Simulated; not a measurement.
# CaTi2PbO6: the cell at several levels of theory, part 3 of 3

The system is CaTi2PbO6, cubic perovskite A host, a generated structure that needn't be the ground state.

Plane waves. The steps go on from the part before.

## (4) PBEsol: cell and atoms

Start: the result of step 2.

input.yaml

```yaml
crystal:
  lattice:
    - [3.9222569328, 0.0, 0.0]
    - [0.0, 3.9222569328, 0.0]
    - [0.0, 0.0, 7.8572790612]
  atoms:
    - { symbol: Ca, position: [0.0, 0.0, 0.0] }
    - { symbol: Ti, position: [0.5, 0.5, 0.2444228451] }
    - { symbol: O, position: [0.0, 0.5, 0.238497596] }
    - { symbol: O, position: [0.5, 0.0, 0.238497596] }
    - { symbol: O, position: [0.5, 0.5, 0.0] }
    - { symbol: Pb, position: [0.0, 0.0, 0.5] }
    - { symbol: Ti, position: [0.5, 0.5, 0.7555771549] }
    - { symbol: O, position: [0.0, 0.5, 0.761502404] }
    - { symbol: O, position: [0.5, 0.0, 0.761502404] }
    - { symbol: O, position: [0.5, 0.5, 0.5] }
kpoints:
  mp_grid: { grid: [6, 6, 4] }
hamiltonian:
  xc: pbesol
scf:
  occupations: { method: fermi_dirac, width: 0.02 }
relax:
  f_tol: 0.005
  cell: {}
```

Started as:

```sh
$ dft run input.yaml --threads 4 --pin off --max-ram 6451MiB --backend cpu --events-out ev --progress --plain --runs-dir out
```

What it wrote:

```text
Warning: RAYON_NUM_THREADS=4 ignored (pool sized by the plan → 4); use --threads N
[... 6 set-up lines as earlier in the session ...]
Functional definition: PBEsol
  exchange = pbesol_x
  correlation = pbesol_c
Crystal: 10 atoms, lattice volume = 120.877 Å³
Basis set: ecut = 420 eV, 2363 PW (Γ), exchange–correlation on 54×54×108 points (8 copies of the dense FFT grid, shifted against one another)
Bands: 52, of which v1, the nominal top of the filled ones, is band 42 counted from 1 (41 counted from 0)
[... 2 set-up lines as earlier in the session ...]
k-points: 30 of 144
[... 5 set-up lines as earlier in the session ...]
PAW frozen core: Ca, regenerated for the run's functional, and the local potential with it (the file was generated under x = pbe(κ = 0.804, μ = 0.2195149727645171), c = pbe(β = 0.06672455060314922))
PAW frozen core: Ti, regenerated for the run's functional, and the local potential with it (the file was generated under x = pbe(κ = 0.804, μ = 0.2195149727645171), c = pbe(β = 0.06672455060314922))
PAW frozen core: O, regenerated for the run's functional, and the local potential with it (the file was generated under x = pbe(κ = 0.804, μ = 0.2195149727645171), c = pbe(β = 0.06672455060314922))
PAW frozen core: Pb, regenerated for the run's functional, and the local potential with it (the file was generated under x = pbe(κ = 0.804, μ = 0.2195149727645171), c = pbe(β = 0.06672455060314922))
[... 6 set-up lines as earlier in the session ...]
Functional: x = pbesol(κ = 0.804, μ = 0.12345679012345678), c = pbesol(β = 0.046)
SCF iter   1: F=—  HF=-21873.905256 eV  |F-HF|=—  |Δ(HF+E_count)|=         —  Δρ=1.71e-2  dr2=3.06e-1  ethr=1.77e-3  ⟨swp⟩=8.9  Hψ=7129  notcnv=0  defer=1
preconditioner: auto → Resta (q_TF=auto, 2.568 Å⁻¹)  ε∞=5.7  [insulator: Δε(μ)=1.664 eV  Ē_g=12.618 eV  σ=0.020 eV  W_gap=1.00  n_scr=38 (ndim 8)  ℏωp=27.4 eV  f_vac=0.000  D(μ)=0.00/eV (n_scr^D=0)  ε∞_Penn≈5.7]
SCF iter   2: F=—  HF=-21873.841979 eV  |F-HF|=—  |Δ(HF+E_count)|=   6.33e-2  Δρ=4.43e-3  dr2=2.71e-2  ethr=3.64e-4  ⟨swp⟩=2.1  Hψ=2482  notcnv=0  defer=113
SCF iter   3: F=—  HF=-21873.837426 eV  |F-HF|=—  |Δ(HF+E_count)|=   4.55e-3  Δρ=1.15e-3  dr2=1.61e-3  ethr=3.22e-5  ⟨swp⟩=2.0  Hψ=2166  notcnv=0  defer=113
SCF iter   4: F=—  HF=-21873.837283 eV  |F-HF|=—  |Δ(HF+E_count)|=   1.43e-4  Δρ=1.58e-4  dr2=3.98e-5  ethr=1.91e-6  ⟨swp⟩=2.0  Hψ=1873  notcnv=0  defer=113
SCF iter   5: F=—  HF=-21873.836804 eV  |F-HF|=—  |Δ(HF+E_count)|=   4.79e-4  Δρ=4.73e-5  dr2=3.57e-6  ethr=4.74e-8  ⟨swp⟩=2.0  Hψ=2019  notcnv=0  defer=113
SCF iter   6: F=—  HF=-21873.836804 eV  |F-HF|=—  |Δ(HF+E_count)|=   6.08e-7  Δρ=1.60e-5  dr2=3.24e-7  ethr=4.25e-9  ⟨swp⟩=2.0  Hψ=2319  notcnv=0  defer=113
SCF iter   7: F=-21873.836804 eV  HF=-21873.836804 eV  |F-HF|=1.49e-8  |Δ(HF+E_count)|=   9.00e-9  Δρ=4.88e-6  dr2=2.67e-8  ethr=1.19e-10  ⟨swp⟩=4.6  Hψ=5186  notcnv=0
SCF 1 converged in 7 iterations: F = -21873.836804 eV  dr2 = 2.67e-8
relax step   1: F+E_penalty+E_count = -21873.83680417 eV  Δ(F+E_penalty+E_count) = +0.000e0 eV  max|allowed force component| = 2.754e-2 eV/Å  Δτ_max = 0.0000 Å  P = -6.003 GPa  Ω = 120.877 Å³  (7 SCF iters, dr2 threshold 1.00e-7 eV, accepted)
Crystal: 10 atoms, lattice volume = 117.087 Å³
Basis set: ecut = 420 eV, 2329 PW (Γ), exchange–correlation on 54×54×108 points (8 copies of the dense FFT grid, shifted against one another)
[... 2 set-up lines as earlier in the session ...]
iter 1 solved again at ethr=3.24e-5 eV; its pass at ethr=3.10e-3 eV (dr2=2.72e-2 eV) is discarded
SCF iter   1: F=—  HF=-21873.934603 eV  |F-HF|=—  |Δ(HF+E_count)|=         —  Δρ=4.24e-3  dr2=2.75e-2  ethr=3.24e-5  ⟨swp⟩=3.0  Hψ=7476  notcnv=0
preconditioner: auto → Resta (q_TF=auto, 2.581 Å⁻¹)  ε∞=5.7  [insulator: Δε(μ)=1.935 eV  Ē_g=12.889 eV  σ=0.020 eV  W_gap=1.00  n_scr=38 (ndim 8)  ℏωp=27.9 eV  f_vac=0.000  D(μ)=0.00/eV (n_scr^D=0)  ε∞_Penn≈5.7]
SCF iter   2: F=—  HF=-21873.929319 eV  |F-HF|=—  |Δ(HF+E_count)|=   5.28e-3  Δρ=1.45e-3  dr2=5.82e-3  ethr=3.24e-5  ⟨swp⟩=2.6  Hψ=2296  notcnv=0
SCF iter   3: F=—  HF=-21873.928091 eV  |F-HF|=—  |Δ(HF+E_count)|=   1.23e-3  Δρ=4.40e-4  dr2=6.24e-4  ethr=6.93e-6  ⟨swp⟩=2.6  Hψ=2294  notcnv=0
SCF iter   4: F=—  HF=-21873.927472 eV  |F-HF|=—  |Δ(HF+E_count)|=   6.19e-4  Δρ=1.15e-4  dr2=1.39e-5  ethr=7.42e-7  ⟨swp⟩=2.0  Hψ=2142  notcnv=0
SCF iter   5: F=—  HF=-21873.927473 eV  |F-HF|=—  |Δ(HF+E_count)|=   6.23e-7  Δρ=3.73e-5  dr2=1.21e-6  ethr=1.66e-8  ⟨swp⟩=2.0  Hψ=2298  notcnv=0
SCF iter   6: F=-21873.927473 eV  HF=-21873.927473 eV  |F-HF|=4.02e-8  |Δ(HF+E_count)|=   6.09e-8  Δρ=9.52e-6  dr2=9.05e-8  ethr=1.19e-9  ⟨swp⟩=4.5  Hψ=4888  notcnv=0
SCF 2 converged in 6 iterations: F = -21873.927473 eV  dr2 = 9.05e-8
relax step   2: F+E_penalty+E_count = -21873.92747264 eV  Δ(F+E_penalty+E_count) = -9.067e-2 eV  max|allowed force component| = 2.268e-2 eV/Å  Δτ_max = 0.0062 Å  P = -0.209 GPa  Ω = 117.087 Å³  energy of the carried Pulay correction = +1.523e-2 eV  (6 SCF iters, dr2 threshold 1.00e-6 eV, accepted)
Crystal: 10 atoms, lattice volume = 116.949 Å³
iter 1 solved again at ethr=7.83e-8 eV; its pass at ethr=3.10e-3 eV (dr2=6.58e-5 eV) is discarded
SCF iter   1: F=—  HF=-21873.928765 eV  |F-HF|=—  |Δ(HF+E_count)|=         —  Δρ=2.28e-4  dr2=7.04e-5  ethr=7.83e-8  ⟨swp⟩=2.3  Hψ=6870  notcnv=0
preconditioner: auto → Resta (q_TF=auto, 2.582 Å⁻¹)  ε∞=5.7  [insulator: Δε(μ)=1.923 eV  Ē_g=12.893 eV  σ=0.020 eV  W_gap=1.00  n_scr=38 (ndim 8)  ℏωp=27.9 eV  f_vac=0.000  D(μ)=0.00/eV (n_scr^D=0)  ε∞_Penn≈5.7]
SCF iter   2: F=—  HF=-21873.928257 eV  |F-HF|=—  |Δ(HF+E_count)|=   5.07e-4  Δρ=9.69e-5  dr2=1.93e-5  ethr=7.83e-8  ⟨swp⟩=2.3  Hψ=2249  notcnv=0
SCF iter   3: F=—  HF=-21873.928254 eV  |F-HF|=—  |Δ(HF+E_count)|=   3.78e-6  Δρ=2.27e-5  dr2=1.35e-6  ethr=2.29e-8  ⟨swp⟩=2.0  Hψ=1960  notcnv=0
iter 4 did not close the SCF: its close was put off for the readings that it lacked (scf_convergence_deferred on its scf_iter line)
SCF iter   4: F=-21873.928253 eV  HF=-21873.928253 eV  |F-HF|=1.01e-9  |Δ(HF+E_count)|=   2.85e-7  Δρ=5.14e-6  dr2=2.44e-8  ethr=1.60e-9  ⟨swp⟩=2.0  Hψ=2048  notcnv=0
iter 5 did not close the SCF: its close was put off for the readings that it lacked (scf_convergence_deferred on its scf_iter line)
SCF iter   5: F=-21873.928253 eV  HF=-21873.928253 eV  |F-HF|=4.29e-10  |Δ(HF+E_count)|=   3.82e-9  Δρ=1.32e-6  dr2=1.86e-9  ethr=2.90e-11  ⟨swp⟩=2.0  Hψ=2121  notcnv=0
SCF iter   6: F=-21873.928253 eV  HF=-21873.928253 eV  |F-HF|=3.27e-11  |Δ(HF+E_count)|=  6.18e-11  Δρ=2.99e-7  dr2=1.14e-10  ethr=2.21e-12  ⟨swp⟩=1.3  Hψ=4324  notcnv=0
SCF 3 converged in 6 iterations: F = -21873.928253 eV  dr2 = 1.14e-10
relax step   3: F+E_penalty+E_count = -21873.92825326 eV  Δ(F+E_penalty+E_count) = -7.806e-4 eV  max|allowed force component| = 8.398e-3 eV/Å  Δτ_max = 0.0029 Å  P = +0.006 GPa  Ω = 116.949 Å³  energy of the carried Pulay correction = +1.579e-2 eV  (6 SCF iters, dr2 threshold 1.10e-7 eV, accepted)
Crystal: 10 atoms, lattice volume = 116.953 Å³
iter 1 solved again at ethr=7.18e-10 eV; its pass at ethr=3.10e-3 eV (dr2=6.03e-7 eV) is discarded
SCF iter   1: F=—  HF=-21873.928735 eV  |F-HF|=—  |Δ(HF+E_count)|=         —  Δρ=3.10e-5  dr2=5.84e-7  ethr=7.18e-10  ⟨swp⟩=2.0  Hψ=6636  notcnv=0
preconditioner: auto → Resta (q_TF=auto, 2.582 Å⁻¹)  ε∞=5.7  [insulator: Δε(μ)=1.922 eV  Ē_g=12.893 eV  σ=0.020 eV  W_gap=1.00  n_scr=38 (ndim 8)  ℏωp=27.9 eV  f_vac=0.000  D(μ)=0.00/eV (n_scr^D=0)  ε∞_Penn≈5.7]
SCF iter   2: F=—  HF=-21873.928240 eV  |F-HF|=—  |Δ(HF+E_count)|=   4.94e-4  Δρ=1.60e-5  dr2=1.69e-7  ethr=6.95e-10  ⟨swp⟩=2.9  Hψ=2908  notcnv=0
SCF iter   3: F=—  HF=-21873.928240 eV  |F-HF|=—  |Δ(HF+E_count)|=   1.19e-8  Δρ=4.95e-6  dr2=1.82e-8  ethr=2.01e-10  ⟨swp⟩=2.0  Hψ=2029  notcnv=0
iter 4 did not close the SCF: its close was put off for the readings that it lacked (scf_convergence_deferred on its scf_iter line)
SCF iter   4: F=-21873.928240 eV  HF=-21873.928240 eV  |F-HF|=2.11e-10  |Δ(HF+E_count)|=  2.29e-10  Δρ=1.44e-6  dr2=1.78e-9  ethr=2.17e-11  ⟨swp⟩=2.1  Hψ=2099  notcnv=0
iter 5 did not close the SCF: its close was put off for the readings that it lacked (scf_convergence_deferred on its scf_iter line)
SCF iter   5: F=-21873.928240 eV  HF=-21873.928240 eV  |F-HF|=1.42e-10  |Δ(HF+E_count)|=  9.46e-11  Δρ=6.97e-7  dr2=3.61e-10  ethr=2.12e-12  ⟨swp⟩=2.0  Hψ=2334  notcnv=0
SCF iter   6: F=-21873.928240 eV  HF=-21873.928240 eV  |F-HF|=1.46e-11  |Δ(HF+E_count)|=  1.82e-11  Δρ=2.19e-7  dr2=3.64e-11  ethr=1.00e-12  ⟨swp⟩=2.2  Hψ=4264  notcnv=0
SCF 4 converged in 6 iterations: F = -21873.928240 eV  dr2 = 3.64e-11
relax step   4: F+E_penalty+E_count = -21873.92824010 eV  Δ(F+E_penalty+E_count) = +1.316e-5 eV  max|allowed force component| = 5.131e-3 eV/Å  Δτ_max = 0.0003 Å  P = -0.000 GPa  Ω = 116.953 Å³  energy of the carried Pulay correction = +1.577e-2 eV  (6 SCF iters, dr2 threshold 4.41e-9 eV, accepted)
Crystal: 10 atoms, lattice volume = 116.954 Å³
iter 1 solved again at ethr=8.01e-10 eV; its pass at ethr=3.10e-3 eV (dr2=6.73e-7 eV) is discarded
SCF iter   1: F=—  HF=-21873.928733 eV  |F-HF|=—  |Δ(HF+E_count)|=         —  Δρ=3.07e-5  dr2=6.29e-7  ethr=8.01e-10  ⟨swp⟩=2.1  Hψ=6452  notcnv=0
preconditioner: auto → Resta (q_TF=auto, 2.582 Å⁻¹)  ε∞=5.7  [insulator: Δε(μ)=1.922 eV  Ē_g=12.892 eV  σ=0.020 eV  W_gap=1.00  n_scr=38 (ndim 8)  ℏωp=27.9 eV  f_vac=0.000  D(μ)=0.00/eV (n_scr^D=0)  ε∞_Penn≈5.7]
SCF iter   2: F=—  HF=-21873.928240 eV  |F-HF|=—  |Δ(HF+E_count)|=   4.93e-4  Δρ=1.46e-5  dr2=1.48e-7  ethr=7.48e-10  ⟨swp⟩=2.9  Hψ=2913  notcnv=0
SCF iter   3: F=—  HF=-21873.928240 eV  |F-HF|=—  |Δ(HF+E_count)|=   1.25e-8  Δρ=4.85e-6  dr2=1.65e-8  ethr=1.76e-10  ⟨swp⟩=2.0  Hψ=2025  notcnv=0
iter 4 did not close the SCF: its close was put off for the readings that it lacked (scf_convergence_deferred on its scf_iter line)
SCF iter   4: F=-21873.928240 eV  HF=-21873.928240 eV  |F-HF|=2.11e-10  |Δ(HF+E_count)|=  3.67e-10  Δρ=1.29e-6  dr2=1.49e-9  ethr=1.96e-11  ⟨swp⟩=2.1  Hψ=2101  notcnv=0
iter 5 did not close the SCF: its close was put off for the readings that it lacked (scf_convergence_deferred on its scf_iter line)
SCF iter   5: F=-21873.928240 eV  HF=-21873.928240 eV  |F-HF|=5.46e-11  |Δ(HF+E_count)|=  6.18e-11  Δρ=4.72e-7  dr2=1.84e-10  ethr=1.78e-12  ⟨swp⟩=2.0  Hψ=2341  notcnv=0
SCF iter   6: F=-21873.928240 eV  HF=-21873.928240 eV  |F-HF|=3.64e-12  |Δ(HF+E_count)|=  1.46e-11  Δρ=1.43e-7  dr2=1.74e-11  ethr=1.00e-12  ⟨swp⟩=2.3  Hψ=4246  notcnv=0
SCF 5 converged in 6 iterations: F = -21873.928240 eV  dr2 = 1.74e-11
relax step   5: F+E_penalty+E_count = -21873.92823970 eV  Δ(F+E_penalty+E_count) = +4.045e-7 eV  max|allowed force component| = 1.780e-4 eV/Å  Δτ_max = 0.0002 Å  P = -0.000 GPa  Ω = 116.954 Å³  energy of the carried Pulay correction = +1.577e-2 eV  (6 SCF iters, dr2 threshold 1.65e-9 eV, accepted)
[... 1 set-up line as earlier in the session ...]
iter 1 solved again at ethr=1.22e-7 eV; its pass at ethr=3.10e-3 eV (dr2=1.02e-4 eV) is discarded
SCF iter   1: F=—  HF=-21873.915497 eV  |F-HF|=—  |Δ(HF+E_count)|=         —  Δρ=2.58e-4  dr2=1.13e-5  ethr=1.22e-7  ⟨swp⟩=3.3  Hψ=11057  notcnv=0
SCF iter   2: F=—  HF=-21873.915023 eV  |F-HF|=—  |Δ(HF+E_count)|=   4.74e-4  Δρ=1.24e-4  dr2=2.23e-6  ethr=1.35e-8  ⟨swp⟩=2.0  Hψ=2764  notcnv=0
SCF iter   3: F=—  HF=-21873.915028 eV  |F-HF|=—  |Δ(HF+E_count)|=   5.01e-6  Δρ=2.28e-5  dr2=1.09e-7  ethr=2.66e-9  ⟨swp⟩=2.0  Hψ=2430  notcnv=0
SCF iter   4: F=—  HF=-21873.915028 eV  |F-HF|=—  |Δ(HF+E_count)|=   1.33e-7  Δρ=2.04e-6  dr2=2.38e-9  ethr=1.30e-10  ⟨swp⟩=2.0  Hψ=2166  notcnv=0
SCF iter   5: F=—  HF=-21873.915028 eV  |F-HF|=—  |Δ(HF+E_count)|=  3.64e-11  Δρ=4.69e-7  dr2=2.35e-10  ethr=2.84e-12  ⟨swp⟩=2.1  Hψ=2429  notcnv=0
SCF iter   6: F=-21873.915028 eV  HF=-21873.915028 eV  |F-HF|=3.64e-12  |Δ(HF+E_count)|=  3.64e-12  Δρ=1.24e-7  dr2=2.37e-11  ethr=1.00e-12  ⟨swp⟩=4.2  Hψ=4735  notcnv=0
SCF 6 converged in 6 iterations: F = -21873.915028 eV  dr2 = 2.37e-11
relax step   6: F+E_penalty+E_count = -21873.91502776 eV  Δ(F+E_penalty+E_count) = +1.321e-2 eV  max|allowed force component| = 2.322e-4 eV/Å  Δτ_max = 0.0000 Å  P = -0.204 GPa  Ω = 116.954 Å³  stress off target by 2.05e-1 GPa  SCF on the basis re-selected at this cell (its energy is not comparable with the rows above)  (6 SCF iters)
basis re-selected at this cell: Δ(F+E_penalty+E_count) = +1.321e-2 eV, ΔP = -0.204 GPa vs the last step (what re-selecting the basis moved, of the pressure what is left beyond the Pulay correction that the steps carried, after the strain that the cell walked since its last selection, with what the two solves' SCF thresholds leave and, on support functions, any second-order correction that the steps lacked; it is no measure of the basis error at this ecutwfc). This SCF's stress stands 2.05e-1 GPa from its target on what of the cell is left free (relax.cell.stress_tol is 5.00e-2 GPa) and its largest allowed force component is 2.32e-4 eV/Å (relax.f_tol is 5.00e-3 eV/Å): not within both, so this SCF does not close the relaxation
Crystal: 10 atoms, lattice volume = 116.832 Å³
iter 1 solved again at ethr=4.26e-8 eV; its pass at ethr=3.10e-3 eV (dr2=3.58e-5 eV) is discarded
SCF iter   1: F=—  HF=-21873.916093 eV  |F-HF|=—  |Δ(HF+E_count)|=         —  Δρ=1.50e-4  dr2=3.38e-5  ethr=4.26e-8  ⟨swp⟩=2.2  Hψ=6892  notcnv=0
preconditioner: auto → Resta (q_TF=auto, 2.582 Å⁻¹)  ε∞=5.7  [insulator: Δε(μ)=1.925 eV  Ē_g=12.899 eV  σ=0.020 eV  W_gap=1.00  n_scr=38 (ndim 8)  ℏωp=27.9 eV  f_vac=0.000  D(μ)=0.00/eV (n_scr^D=0)  ε∞_Penn≈5.7]
SCF iter   2: F=—  HF=-21873.915606 eV  |F-HF|=—  |Δ(HF+E_count)|=   4.87e-4  Δρ=4.64e-5  dr2=6.88e-6  ethr=4.02e-8  ⟨swp⟩=2.2  Hψ=2257  notcnv=0
SCF iter   3: F=—  HF=-21873.915604 eV  |F-HF|=—  |Δ(HF+E_count)|=   1.43e-6  Δρ=1.55e-5  dr2=8.41e-7  ethr=8.20e-9  ⟨swp⟩=2.0  Hψ=1921  notcnv=0
iter 4 did not close the SCF: its close was put off for the readings that it lacked (scf_convergence_deferred on its scf_iter line)
SCF iter   4: F=-21873.915604 eV  HF=-21873.915604 eV  |F-HF|=1.94e-9  |Δ(HF+E_count)|=   1.90e-7  Δρ=3.30e-6  dr2=1.27e-8  ethr=1.00e-9  ⟨swp⟩=2.0  Hψ=2044  notcnv=0
iter 5 did not close the SCF: its close was put off for the readings that it lacked (scf_convergence_deferred on its scf_iter line)
SCF iter   5: F=-21873.915604 eV  HF=-21873.915604 eV  |F-HF|=7.82e-10  |Δ(HF+E_count)|=  5.60e-10  Δρ=1.14e-6  dr2=1.42e-9  ethr=1.51e-11  ⟨swp⟩=2.0  Hψ=2157  notcnv=0
SCF iter   6: F=-21873.915604 eV  HF=-21873.915604 eV  |F-HF|=3.64e-11  |Δ(HF+E_count)|=  6.18e-11  Δρ=3.30e-7  dr2=9.59e-11  ethr=1.69e-12  ⟨swp⟩=1.2  Hψ=4314  notcnv=0
SCF 7 converged in 6 iterations: F = -21873.915604 eV  dr2 = 9.59e-11
relax step   7: F+E_penalty+E_count = -21873.91560418 eV  Δ(F+E_penalty+E_count) = -5.764e-4 eV  max|allowed force component| = 2.217e-4 eV/Å  Δτ_max = 0.0001 Å  P = -0.002 GPa  Ω = 116.832 Å³  energy of the carried Pulay correction = +4.980e-4 eV  (6 SCF iters, dr2 threshold 1.05e-7 eV, accepted)
iter 1 solved again at ethr=8.29e-8 eV; its pass at ethr=3.10e-3 eV (dr2=6.96e-5 eV) is discarded
SCF iter   1: F=—  HF=-21873.915476 eV  |F-HF|=—  |Δ(HF+E_count)|=         —  Δρ=1.61e-5  dr2=9.53e-8  ethr=8.29e-8  ⟨swp⟩=3.4  Hψ=11102  notcnv=0
preconditioner: auto → Resta (q_TF=auto, 2.582 Å⁻¹)  ε∞=5.7  [insulator: Δε(μ)=1.924 eV  Ē_g=12.899 eV  σ=0.020 eV  W_gap=1.00  n_scr=38 (ndim 8)  ℏωp=27.9 eV  f_vac=0.000  D(μ)=0.00/eV (n_scr^D=0)  ε∞_Penn≈5.7]
SCF iter   2: F=—  HF=-21873.914995 eV  |F-HF|=—  |Δ(HF+E_count)|=   4.81e-4  Δρ=9.06e-6  dr2=3.39e-8  ethr=1.13e-10  ⟨swp⟩=3.0  Hψ=3220  notcnv=0
SCF iter   3: F=—  HF=-21873.914995 eV  |F-HF|=—  |Δ(HF+E_count)|=   2.66e-9  Δρ=5.42e-6  dr2=1.04e-8  ethr=4.04e-11  ⟨swp⟩=1.5  Hψ=1596  notcnv=0
SCF iter   4: F=—  HF=-21873.914995 eV  |F-HF|=—  |Δ(HF+E_count)|=   3.85e-9  Δρ=9.84e-7  dr2=5.34e-10  ethr=1.23e-11  ⟨swp⟩=2.2  Hψ=1986  notcnv=0
iter 5 did not close the SCF: its close was put off for the readings that it lacked (scf_convergence_deferred on its scf_iter line)
SCF iter   5: F=-21873.914995 eV  HF=-21873.914995 eV  |F-HF|=2.18e-11  |Δ(HF+E_count)|=  6.55e-11  Δρ=2.01e-7  dr2=3.49e-11  ethr=1.00e-12  ⟨swp⟩=1.7  Hψ=1772  notcnv=0
SCF iter   6: F=-21873.914995 eV  HF=-21873.914995 eV  |F-HF|=3.64e-12  |Δ(HF+E_count)|=  3.64e-12  Δρ=8.77e-8  dr2=5.56e-12  ethr=1.00e-12  ⟨swp⟩=3.0  Hψ=4562  notcnv=0
SCF 8 converged in 6 iterations: F = -21873.914995 eV  dr2 = 5.56e-12
relax step   8: F+E_penalty+E_count = -21873.91499509 eV  Δ(F+E_penalty+E_count) = +6.091e-4 eV  max|allowed force component| = 2.196e-4 eV/Å  Δτ_max = 0.0000 Å  P = -0.007 GPa  Ω = 116.832 Å³  stress off target by 8.68e-3 GPa  SCF on the basis re-selected at this cell (its energy is not comparable with the rows above)  (6 SCF iters)
basis re-selected at this cell: Δ(F+E_penalty+E_count) = +6.091e-4 eV, ΔP = -0.004 GPa vs the last step (what re-selecting the basis moved, of the pressure what is left beyond the Pulay correction that the steps carried, after the strain that the cell walked since its last selection, with what the two solves' SCF thresholds leave and, on support functions, any second-order correction that the steps lacked; it is no measure of the basis error at this ecutwfc). This SCF's stress stands 8.68e-3 GPa from its target on what of the cell is left free (relax.cell.stress_tol is 5.00e-2 GPa) and its largest allowed force component is 2.20e-4 eV/Å (relax.f_tol is 5.00e-3 eV/Å): within both
SCF converged after 6 iterations
Free energy (F): -21873.914995 eV
Harris-Foulkes:  -21873.914995 eV  (|F-HF|=3.64e-12)
Internal energy: -21873.914995 eV  (E = F + TS)
E sigma→0 (E₀):  -21873.914995 eV
Fermi energy:    11.011365 eV
--- Per-component energies (eV) ---
  E_band       = -421.926070
  E_kinetic    = 2161.706192
  E_local      = -4962.287947  (includes V_loc(G=0)·N_el)
  E_nonlocal   = 712.947075
  E_hartree    = 1860.286098
  E_xc         = -992.177498
  E_vxc        = -1115.818459  (∫ρ·V_xc dr)
  E_paw        = -14041.431033  (= ΣΔE_a)
  E_vpaw       = -939.060122  (= ΣTr[D̂ρ^β])
  E_aug_tail   = 0.015044  (compensation charges beyond the density's cutoff)
  E_ewald      = -6613.644333
  E_core_change = 0.671407  (= ΣΔE_core)
  E_smearing   = -0.000000  (= −TS)
  E_closure    = 0.000000  (closes the sum)
  Σ components = -21873.914995   (vs F -21873.914995, Δ=0.00e0)
--- Forces (eV/Å), atoms counted from 1 ---
  atom   1  Ca    -0.00000000     0.00000000     0.00000000
  atom   2  Ti    -0.00000000     0.00000000    -0.00021964
  atom   3  O      0.00000000     0.00000000    -0.00001970
  atom   4  O      0.00000000     0.00000000    -0.00001970
  atom   5  O     -0.00000000     0.00000000     0.00000000
  atom   6  Pb     0.00000000     0.00000000     0.00000000
  atom   7  Ti     0.00000000     0.00000000     0.00021964
  atom   8  O     -0.00000000     0.00000000     0.00001970
  atom   9  O     -0.00000000     0.00000000     0.00001970
  atom  10  O      0.00000000     0.00000000     0.00000000
  max |Σ_I F_I| component: 3.42e-18 eV/Å
--- Stress (GPa, compression-positive) ---
       -0.008685       0.000000       0.000000
        0.000000      -0.008685       0.000000
        0.000000       0.000000      -0.002775
  P = ⅓ Tr σ = -0.0067 GPa (-0.067 kbar)
--- Relaxed structure (6 steps of the walk, 6 accepted, 2 SCFs on fresh bases) ---
  F+E_penalty+E_count = -21873.91499509 eV   max|allowed force component| = 2.196e-4 eV/Å   (the final SCF, on the basis selected at the relaxed cell)
  cell:  # Å, volume = 116.8317 Å³
    - [3.878452256517435, 9.548645938522509e-36, 0.0]
    - [-2.864593781556753e-35, 3.878452256517435, 0.0]
    - [0.0, 0.0, 7.766827677193873]
  atoms:
    - { symbol: Ca, position: [-2.2467793926374794e-35, 1.2663102711286853e-36, 2.6907460201927008e-20] }
    - { symbol: Ti, position: [0.5, 0.5, 0.2448921083842533] }
    - { symbol: O, position: [9.7378022657103e-36, 0.5, 0.23886125049996937] }
    - { symbol: O, position: [0.5, -6.517598538419507e-37, 0.23886125049996937] }
    - { symbol: O, position: [0.5, 0.5, 2.6907460201927008e-20] }
    - { symbol: Pb, position: [-1.481948930305438e-35, 2.797020140392361e-36, 0.5000000000000001] }
    - { symbol: Ti, position: [0.5, 0.5, 0.7551078916157469] }
    - { symbol: O, position: [9.7378022657103e-36, 0.5, 0.7611387495000308] }
    - { symbol: O, position: [0.5, -6.517598538419507e-37, 0.7611387495000308] }
    - { symbol: O, position: [0.5, 0.5, 0.5000000000000001] }
```

It took 37 s on 4 threads of Arm Neoverse N1, shared host; peak memory 0.59 GiB.

Step by step:

```tsv
step	energy change (meV/atom)	largest force (eV/Å)	pressure (GPa)	volume (Å³/atom)
1	0.0	0.0275	-6.00	12.088
2	-9.1	0.0227	-0.21	11.709
3	-9.1	0.0084	0.01	11.695
4	-9.1	0.0051	0.00	11.695
5	-9.1	0.0002	0.00	11.695
6	-7.8	0.0002	-0.20	11.695
7	-7.9	0.0002	0.00	11.683
8	-7.8	0.0002	-0.01	11.683
```

Steps 6, 8 solve the same cell on a plane-wave basis chosen anew, so the energy can jump there without a move.

The table lists every geometry solved, with passes on a fresh basis, whose energies don't compare exactly with the rows above.

```
                       before   after   change
                a (Å)   3.922   3.878  -1.12 %
                c (Å)   7.857   7.767  -1.15 %
     volume (Å³/atom)  12.088  11.683  -3.35 %
shortest distance (Å)   1.920   1.902  -0.96 %
          space group  P4/mmm  P4/mmm     same
```

## (5) The cells side by side

The summary covers parts 1 to 3.

| level | a (Å) | c (Å) | volume (Å³/atom) | space group | SCF geometries |
| --- | --- | --- | --- | --- | --- |
| PBE | 3.922 | 7.857 | 12.088 | P4/mmm | 16 |
| r2SCAN | 3.892 | 7.795 | 11.806 | P4/mmm | 6 |
| PBEsol | 3.878 | 7.767 | 11.683 | P4/mmm | 8 |

**Reading.** From the start to the first minimum the volume moved by +35.1 %. PBEsol gives the smallest cell and PBE the largest; they differ by 3.5 % in volume, a mean of 1.1 % in length.
